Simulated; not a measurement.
Notes on TeI

```
I Te
1.0
     4.35319    0.03322    0.05688
    -2.14782    4.03803   -0.11596
     0.08459   -0.15028    6.94443
I Te
2 2
Direct
  0.99657 0.00258 0.00296
  0.98213 0.01072 0.51345
  0.30102 0.61571 0.23342
  0.68924 0.36850 0.75284
```

The numbers come from plane-wave PAW DFT: r2SCAN, no spin polarisation, 500 eV, 5×5×3 (shifted by 0, 0.5, 0 steps) k points, fermi-dirac occupations (width 0.0607 eV). Nothing was relaxed.

How is the charge shared?

Bader charges in e: Te +0.05 to +0.09, I -0.10 to -0.04. In the mean Te gives up most and I takes most.

Where is the largest force?

The largest is on I2: 0.98 eV/Å, components (0.19, -0.34, -0.90). It makes 143° with the line to a nearest neighbour, Te4 at 2.94 Å, pointing away from it.

Is the cell too large or too small?

The pressure is 10.4 GPa (compression positive), so with the atoms held at these fractions the cell would first expand; the forces are large, so a full relaxation may end otherwise. The principal stresses 7.6, 8.7, 14.8 GPa differ, so its shape would change too.

Is there a gap?

It is a metal, with about 2.6 states/eV a cell as the mean within 0.25 eV of the Fermi level, mostly Te p (61 %) and I p (32 %).

Describe some of the short contacts.

I–Te at 2.90 Å: least valence density 0.37 e/Å³ and ELF 0.51 there. I–I at 3.40 Å: least valence density 0.14 e/Å³ and ELF 0.11 there. These are pseudo-fields; inside the PAW spheres they differ from the all-electron ones.

Origin: a cell with some sites substituted, so it need not be a known compound. Caveats: the k mesh is coarse if the cell is a metal.

Timing: the run behind this (4 atoms in its input) took 46 s on 2 threads (processor not recorded). The program was a development build.
